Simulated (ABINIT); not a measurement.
Runs of ABINIT 10.8.3 (patched build) on Cu3N. The structure is cubic, space group Pm-3m (No. 221). The conventional cell has a = 3.820 Å, b = 3.820 Å, c = 3.820 Å, α = 90.00°, β = 90.00°, γ = 90.00°. Cu (site symmetry 4/mmm) has 2 N at 1.91 Å as nearest neighbours. N (site symmetry m-3m) has 6 Cu at 1.91 Å as nearest neighbours. The cell was built by a generator and needn't be a form met in nature.

| task | level | potentials or basis | cell | cell freedom (optcell) | cutoff smearing ecutsm (Ha) | optimiser (ionmov) | force stop (Ha/bohr) | gap on the mesh (eV) | pressure (GPa) | relaxed volume (Å³/atom) |
| --- | --- | --- | --- | --- | --- | --- | --- | --- | --- | --- |
| relaxation of cell and atoms | PBE | PseudoDojo NC SR PBE v0.4.1 standard | relaxed | 2 | 0.5 | 2 | 5e-05 | 0.22 | 0.0 | 14.03 |
| single point | LDA | PseudoDojo NC SR LDA v0.4.1 standard | cell relaxed | - | - | - | - | none | -0.1 | - |
| relaxation of cell and atoms | LDA | PseudoDojo NC SR LDA v0.4.1 standard | relaxed | 2 | 0.5 | 2 | 0.0005 | none | -0.1 | 12.91 |
| single point | PBE | PseudoDojo NC SR PBE v0.4.1 standard | cell relaxed | - | - | - | - | 0.22 | 0.0 | - |
| relaxation of cell and atoms | PBEsol | PseudoDojo NC SR PBEsol v0.4.1 standard | relaxed | 2 | 0.5 | 2 | 0.0005 | none | 0.0 | (a) |
| single point | PBEsol | PseudoDojo NC SR PBEsol v0.4.1 standard | cell relaxed | - | - | - | - | none | 0.0 | - |

Alike in all rows: no spin polarisation; k mesh 8 × 8 × 8; cutoff (eV) 1252; smearing fermi-dirac 0.05 eV.

Task: Fill in the values left out.

Result: (a) 13.35.

Caveats: the run has no spin polarisation (some runs).

A k mesh can miss the band edges.

A gap of «none» marks a metal or a gap under the smearing width.

Wall time of the runs with 4 atoms in the input: PBEsol single point, 6.1 min; PBE single point, 6.1 min; LDA single point, 6.1 min; PBE cell relaxation, 18 min; LDA cell relaxation, 23 min; PBEsol cell relaxation, 32 min. They ran on one thread of various AMD EPYC and Intel Xeon processors. Launch command: `abinit run.abi > log 2>&1`. Each time covers all that its run computed. The hosts were shared with other jobs.
